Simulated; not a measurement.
# CO2 (element-swapped structure): how the settings move a relaxation

How sensitive is a relaxation of CO2 (element-swapped structure) to its settings? A reference run comes first, then four runs with altered input.

Computed with an electronic-structure code (reference: DFT PBE, plane waves, PAW, scalar-relativistic, no spin polarisation, unless a step's input says otherwise).

### 1 The starting structure

It takes space group Fm-3m (No. 225, cubic). Conventional cell: a = 4.264 Å, b = 4.264 Å, c = 4.264 Å, α = 90.00°, β = 90.00°, γ = 90.00°. Around C (site symmetry m-3m) lie 8 O at 1.85 Å. O (site symmetry -43m) is surrounded by 4 C at 1.85 Å.

As a file:

```xyz
3
Lattice="0.0000 2.1319 2.1319 2.1319 0.0000 2.1319 2.1319 2.1319 0.0000" Properties=species:S:1:pos:R:3 pbc="T T T"
C     0.0000    0.0000    0.0000
O     1.0659    1.0659    1.0659
O     3.1978    3.1978    3.1978
```

### 2 The reference run

input.yaml

```yaml
crystal:
  lattice:
    - [0.0, 2.131867, 2.131867]
    - [2.131867, 0.0, 2.131867]
    - [2.131867, 2.131867, 0.0]
  atoms:
    - { symbol: C, position: [0.0, 0.0, 0.0] }
    - { symbol: O, position: [0.25, 0.25, 0.25] }
    - { symbol: O, position: [0.75, 0.75, 0.75] }
  symmetry: { tolerance: 0.0003 }
kpoints:
  mp_grid: { grid: [7, 7, 7], shift: [0, 0, 0] }
magnetization:
  spin_polarized: false
scf:
  occupations: { method: fermi_dirac }
hamiltonian:
  pseudopotentials: { kind: paw }
  xc: pbe
basis:
  ecutwfc: 420
output:
  forces: true
  stress: true
  eigenvalues: true
relax:
  max_steps: 40
  cell: {}
```

Launch:

```
> dft run input.yaml --threads 1 --pin off --max-ram 2560MiB --backend cpu --events-out ev --progress --plain --runs-dir out
```

Standard output, shortened:

```text
Warning: RAYON_NUM_THREADS=1 ignored (pool sized by the plan → 1); use --threads N
[...]
Pseudopotentials: kind: paw
Pseudopotential: C, paw, valence charge 4, recommended cutoff 420 eV (normal), C.paw
Pseudopotential: O, paw, valence charge 6, recommended cutoff 420 eV (normal), O.paw
Functional definition: PBE
[...]
Crystal: 3 atoms, lattice volume = 19.378 Å³
Basis set: ecut = 420 eV, 339 PW (Γ), exchange–correlation on 48×48×48 points (8 copies of the dense FFT grid, shifted against one another)
Bands: 12, of which v1, the nominal top of the filled ones, is band 8 counted from 1 (7 counted from 0)
Symmetry: 48 space group operations
Space group: Fm-3m (ITA 225), of the structure as read, at distance tolerance 8.1e-4 Å
k-points: 20 of 343
[...]
SCF iter   1: F=—  HF=-1373.529823 eV  |F-HF|=—  |Δ(HF+E_count)|=         —  Δρ=1.89e-2  dr2=6.10e-2  ethr=1.77e-3  ⟨swp⟩=4.7  Hψ=1321  notcnv=0
[...]
relax step   1: F+E_penalty+E_count = -1373.51892185 eV  Δ(F+E_penalty+E_count) = +0.000e0 eV  max|allowed force component| = 3.701e-17 eV/Å  Δτ_max = 0.0000 Å  P = +38.837 GPa  Ω = 19.378 Å³  (6 SCF iters, dr2 threshold 1.00e-7 eV, accepted)
[...]
relax step   3: F+E_penalty+E_count = -1373.82313165 eV  Δ(F+E_penalty+E_count) = -6.071e-2 eV  max|allowed force component| = 1.604e-16 eV/Å  Δτ_max = 0.0000 Å  P = +2.495 GPa  Ω = 22.139 Å³  energy of the carried Pulay correction = -2.079e-2 eV  (5 SCF iters, dr2 threshold 3.00e-7 eV, accepted)
[...]
SCF converged after 4 iterations
Free energy (F): -1373.876124 eV
[...]
E sigma→0 (E₀):  -1373.839108 eV
Entropy (-TS):   -0.074032 eV (-24.677 meV/atom)
Fermi energy:    7.545992 eV
[...]
--- Forces (eV/Å), atoms counted from 1 ---
  atom   1  C      0.00000000    -0.00000000     0.00000000
  atom   2  O      0.00000000     0.00000000     0.00000000
  atom   3  O     -0.00000000    -0.00000000    -0.00000000
[...]
--- Stress (GPa, compression-positive) ---
        0.002484      -0.000000      -0.000000
       -0.000000       0.002484      -0.000000
       -0.000000      -0.000000       0.002484
  P = ⅓ Tr σ = 0.0025 GPa (0.025 kbar)
--- Band table (eV; the first three rows and the last of 20) ---
  k-point 0: bands = ["-14.4540", "-7.8849", "3.2061", "3.3846", "3.3846", "3.3846", "4.8834", "4.8834", "4.8834", "10.2005", "10.2005", "10.2005"]
[...]
--- Relaxed structure (8 steps of the walk, 8 accepted, 3 SCFs on fresh bases) ---
  F+E_penalty+E_count = -1373.87612395 eV   max|allowed force component| = 2.190e-16 eV/Å   (the final SCF, on the basis selected at the relaxed cell)
  cell:  # Å, volume = 22.8153 Å³
    - [-4.2754008541681574e-33, 2.2511189084462444, 2.2511189084462444]
    - [2.2511189084462444, -6.145431104983465e-33, 2.2511189084462444]
    - [2.2511189084462444, 2.2511189084462444, -3.983147856340099e-33]
  atoms:
    - { symbol: C, position: [4.924788037720446e-34, -5.821915030579075e-34, -4.052755506200519e-34] }
    - { symbol: O, position: [0.25, 0.25, 0.25] }
    - { symbol: O, position: [0.7500000000000001, 0.7500000000000001, 0.7500000000000001] }
```

It took 9.5 s on 1 thread of an x86-64 CPU, shared host; peak memory 0.31 GiB.

### 3 Changed: preconditioner kerker_dos, lower_state_search full

Edit input.yaml of step 2 so:

```diff
@@ -16,2 +16,4 @@
   occupations: { method: fermi_dirac }
+  mixing: { preconditioner: kerker_dos }
+  lower_state_search: full
 hamiltonian:
```

Launch:

```
> dft run input.yaml --threads 1 --pin off --max-ram 2560MiB --backend cpu --events-out ev --progress --plain --runs-dir out
```

Standard output, shortened:

```text
Warning: RAYON_NUM_THREADS=1 ignored (pool sized by the plan → 1); use --threads N
the run goes by scf.lower_state_search full: where its kind and settings allow, a search for a lower-energy state can add stability tests and further SCF calculations, which can take many times as long as the SCF (see the manual's entry of the key); standard usually adds fewer, off none
[...]
[... 4 set-up lines as earlier in the session ...]
[...]
Crystal: 3 atoms, lattice volume = 19.378 Å³
Basis set: ecut = 420 eV, 339 PW (Γ), exchange–correlation on 48×48×48 points (8 copies of the dense FFT grid, shifted against one another)
Bands: 12, of which v1, the nominal top of the filled ones, is band 8 counted from 1 (7 counted from 0)
[...]
  atom   3  O      0.00000000     0.00000000     0.00000000
[...]
--- Stress (GPa, compression-positive) ---
        0.002590      -0.000000      -0.000000
       -0.000000       0.002590      -0.000000
       -0.000000       0.000000       0.002590
  P = ⅓ Tr σ = 0.0026 GPa (0.026 kbar)
--- Band table (eV; the first three rows and the last of 20) ---
[...]
--- Relaxed structure (9 steps of the walk, 9 accepted, 3 SCFs on fresh bases) ---
  F+E_penalty+E_count = -1373.87612404 eV   max|allowed force component| = 2.529e-16 eV/Å   (the final SCF, on the basis selected at the relaxed cell)
  cell:  # Å, volume = 22.8152 Å³
    - [1.385710801310976e-33, 2.2511184305348646, 2.2511184305348646]
    - [2.2511184305348646, 1.089923469984155e-33, 2.2511184305348646]
    - [2.2511184305348646, 2.2511184305348646, 7.161386161858724e-34]
  atoms:
    - { symbol: C, position: [3.2042490321856275e-34, -2.274185558819951e-34, -3.5226350104204205e-34] }
    - { symbol: O, position: [0.25, 0.25, 0.25] }
    - { symbol: O, position: [0.7500000000000001, 0.7500000000000001, 0.7500000000000001] }
```

It took 26 s on 1 thread of an x86-64 CPU, shared host; peak memory 0.39 GiB.

Changing the mixing and search for lower states leaves the energy as it was (0.0 meV/atom). Cost: 77 SCF cycles against 49, 26 s against 9.5 s.

### 4 Variant: n_extra_bands 2

Edit input.yaml of step 2 so:

```diff
@@ -16,2 +16,3 @@
   occupations: { method: fermi_dirac }
+  n_extra_bands: 2
 hamiltonian:
@@ -25,2 +26,6 @@
   eigenvalues: true
+  write_density: true
+  write_potential: true
+  elf: true
+  volumetric_format: npy
 relax:
```

Launch:

```
> dft run input.yaml --threads 1 --pin off --max-ram 2560MiB --backend cpu --events-out ev --progress --plain --runs-dir out
```

Standard output, shortened:

```text
Warning: RAYON_NUM_THREADS=1 ignored (pool sized by the plan → 1); use --threads N
scf.n_extra_bands = 2 over 8 filled bands (N_el = 16.0): the run solves 10 bands
[...]
[... 4 set-up lines as earlier in the session ...]
[...]
Crystal: 3 atoms, lattice volume = 19.378 Å³
Basis set: ecut = 420 eV, 339 PW (Γ), exchange–correlation on 48×48×48 points (8 copies of the dense FFT grid, shifted against one another)
Bands: 10, of which v1, the nominal top of the filled ones, is band 8 counted from 1 (7 counted from 0)
[... 2 set-up lines as earlier in the session ...]
k-points: 20 of 343
[...]
        0.002536      -0.000000       0.000000
       -0.000000       0.002536      -0.000000
       -0.000000      -0.000000       0.002536
  P = ⅓ Tr σ = 0.0025 GPa (0.025 kbar)
--- Band table (eV; the first three rows and the last of 20) ---
  k-point 0: bands = ["-14.4540", "-7.8849", "3.2061", "3.3846", "3.3846", "3.3846", "4.8834", "4.8834", "4.8834", "10.2005"]
[...]
--- Relaxed structure (8 steps of the walk, 8 accepted, 3 SCFs on fresh bases) ---
  F+E_penalty+E_count = -1373.87612399 eV   max|allowed force component| = 2.714e-16 eV/Å   (the final SCF, on the basis selected at the relaxed cell)
  cell:  # Å, volume = 22.8152 Å³
    - [5.206830624664498e-34, 2.2511186755259653, 2.2511186755259653]
    - [2.2511186755259653, 1.322408540057502e-33, 2.2511186755259653]
    - [2.2511186755259653, 2.2511186755259653, 4.975949250874601e-34]
  atoms:
    - { symbol: C, position: [5.651743214625995e-34, -5.62978556095463e-34, -5.182790468358984e-34] }
    - { symbol: O, position: [0.25, 0.25, 0.25] }
    - { symbol: O, position: [0.7500000000000001, 0.7500000000000001, 0.7500000000000001] }
```

It took 8.3 s on 1 thread of an x86-64 CPU, shared host; peak memory 0.31 GiB.

Energy and cycle count are those of the reference, so the change (band count) left the result and the number of cycles as they were.

### 5 Changing settings: mp_grid.grid [5, 5, 5]

Edit input.yaml of step 2 so:

```diff
@@ -11,3 +11,3 @@
 kpoints:
-  mp_grid: { grid: [7, 7, 7], shift: [0, 0, 0] }
+  mp_grid: { grid: [5, 5, 5], shift: [0, 0, 0] }
 magnetization:
```

Launch:

```
> dft run input.yaml --threads 1 --pin off --max-ram 2560MiB --backend cpu --events-out ev --progress --plain --runs-dir out
```

Standard output, shortened:

```text
Warning: RAYON_NUM_THREADS=1 ignored (pool sized by the plan → 1); use --threads N
[...]
[... 4 set-up lines as earlier in the session ...]
[...]
Crystal: 3 atoms, lattice volume = 19.378 Å³
Basis set: ecut = 420 eV, 339 PW (Γ), exchange–correlation on 48×48×48 points (8 copies of the dense FFT grid, shifted against one another)
Bands: 12, of which v1, the nominal top of the filled ones, is band 8 counted from 1 (7 counted from 0)
[... 2 set-up lines as earlier in the session ...]
k-points: 10 of 125
[...]
SCF iter   1: F=—  HF=-1373.526178 eV  |F-HF|=—  |Δ(HF+E_count)|=         —  Δρ=2.30e-2  dr2=9.09e-2  ethr=1.77e-3  ⟨swp⟩=4.6  Hψ=654  notcnv=0
[...]
--- Stress (GPa, compression-positive) ---
        0.014228      -0.000000      -0.000000
       -0.000000       0.014228      -0.000000
        0.000000      -0.000000       0.014228
  P = ⅓ Tr σ = 0.0142 GPa (0.142 kbar)
--- Band table (eV; the first three rows and the last of 10) ---
  k-point 0: bands = ["-14.4377", "-7.8568", "3.2117", "3.4072", "3.4072", "3.4072", "4.8962", "4.8962", "4.8962", "10.2117", "10.2117", "10.2117"]
[...]
--- Relaxed structure (7 steps of the walk, 7 accepted, 2 SCFs on fresh bases) ---
  F+E_penalty+E_count = -1373.86880239 eV   max|allowed force component| = 2.945e-16 eV/Å   (the final SCF, on the basis selected at the relaxed cell)
  cell:  # Å, volume = 22.8104 Å³
    - [2.722833686504105e-34, 2.250958683429869, 2.250958683429869]
    - [2.250958683429869, 9.068175658368347e-34, 2.250958683429869]
    - [2.250958683429869, 2.250958683429869, -1.2818045270252969e-34]
  atoms:
    - { symbol: C, position: [4.68212655707998e-34, -6.857502674378788e-34, 3.67741686375562e-35] }
    - { symbol: O, position: [0.25, 0.25, 0.25] }
    - { symbol: O, position: [0.75, 0.75, 0.75] }
```

Wall time 4.5 s (1 thread of an x86-64 CPU, shared host); peak memory 0.29 GiB.

Changing the k-point mesh moves the energy by +2.4 meV/atom. The energy is not variational in the mesh, so the sign tells nothing. Cost: 41 SCF cycles against 49, 4.5 s against 9.5 s.

### 6 Changing settings: mixing.algorithm anderson, mixing.beta 0.2, mixing.ndim 2, ecutwfc 400 eV, xc_grid 4

Edit input.yaml of step 2 so:

```diff
@@ -16,2 +16,3 @@
   occupations: { method: fermi_dirac }
+  mixing: { algorithm: anderson, beta: 0.2, ndim: 2 }
 hamiltonian:
@@ -20,3 +21,4 @@
 basis:
-  ecutwfc: 420
+  ecutwfc: "400 eV"
+  xc_grid: 4
 output:
```

Launch:

```
> dft run input.yaml --threads 1 --pin off --max-ram 2560MiB --backend cpu --events-out ev --progress --plain --runs-dir out
```

Standard output, shortened:

```text
Warning: basis.ecutwfc = 400 eV is below the records' recommended 420 eV, and the density's cutoff is lower with it unless basis.ecutrho_ratio is high enough to keep the records' density cutoff: compare with a run at a higher cutoff
Warning: RAYON_NUM_THREADS=1 ignored (pool sized by the plan → 1); use --threads N
[...]
[... 4 set-up lines as earlier in the session ...]
[...]
Crystal: 3 atoms, lattice volume = 19.378 Å³
Basis set: ecut = 400 eV, 339 PW (Γ), exchange–correlation on 80×80×80 points (64 copies of the dense FFT grid, shifted against one another)
Bands: 12, of which v1, the nominal top of the filled ones, is band 8 counted from 1 (7 counted from 0)
[... 2 set-up lines as earlier in the session ...]
k-points: 20 of 343
[...]
  atom   3  O      0.00000000     0.00000000     0.00000000
[...]
--- Stress (GPa, compression-positive) ---
        0.012861      -0.000000      -0.000000
       -0.000000       0.012861      -0.000000
       -0.000000       0.000000       0.012861
  P = ⅓ Tr σ = 0.0129 GPa (0.129 kbar)
--- Band table (eV; the first three rows and the last of 20) ---
  k-point 0: bands = ["-14.4572", "-7.8936", "3.1955", "3.3789", "3.3789", "3.3789", "4.8775", "4.8775", "4.8775", "10.2020", "10.2020", "10.2020"]
[...]
--- Relaxed structure (8 steps of the walk, 8 accepted, 3 SCFs on fresh bases) ---
  F+E_penalty+E_count = -1373.85916462 eV   max|allowed force component| = 1.665e-16 eV/Å   (the final SCF, on the basis selected at the relaxed cell)
  cell:  # Å, volume = 22.8229 Å³
    - [-5.509367264380137e-34, 2.2513691270944456, 2.2513691270944456]
    - [2.2513691270944456, 1.5652342217362918e-33, 2.2513691270944456]
    - [2.2513691270944456, 2.2513691270944456, 4.824680393648012e-34]
  atoms:
    - { symbol: C, position: [8.341359738889003e-34, -5.454712483021334e-34, -4.4732837841030005e-34] }
    - { symbol: O, position: [0.25, 0.25, 0.25] }
    - { symbol: O, position: [0.7500000000000001, 0.7500000000000001, 0.7500000000000001] }
```

It took 11 s on 1 thread of an x86-64 CPU, shared host; peak memory 0.34 GiB.

Changing the mixing, cutoff and numerical grids moves the energy by +5.7 meV/atom. The log warns that the cutoff is under what these potentials recommend, so the shift holds truncation error.

### 7 Comparison

```
                                                                                    run     ending  energy change  pressure (GPa)  gap (eV)  force (eV/Å)  cycles   time
                                                                              reference  converged              0             0.0      0.00          0.00      49  9.5 s
                                  1: preconditioner kerker_dos, lower_state_search full  converged   0.0 meV/atom             0.0      0.00          0.00      77   26 s
                                                                     2: n_extra_bands 2  converged   0.0 meV/atom             0.0      0.00          0.00      49  8.3 s
                                                              3: mp_grid.grid [5, 5, 5]  converged  +2.4 meV/atom             0.0      0.00          0.00      41  4.5 s
4: mixing.algorithm anderson, mixing.beta 0.2, mixing.ndim 2, ecutwfc 400 eV, xc_grid 4  converged  +5.7 meV/atom             0.0      0.00          0.00      97   11 s
```

Times don't compare one to one where runs were asked for different outputs or read a saved state (see the inputs); cycles may leave out searches for a lower state.

**Reading.** Of the converged runs whose energies compare with the reference's, «mixing.algorithm anderson, mixing.beta 0.2, mixing.ndim 2, ecutwfc 400 eV, xc_grid 4» moves the energy most (+5.7 meV/atom). Run 4 ran under the cutoff that the potentials recommend, as the log warns, so basis error is mixed into its values.

The reference has limits of its own: its mesh is coarse for a cell with so small a gap or none.
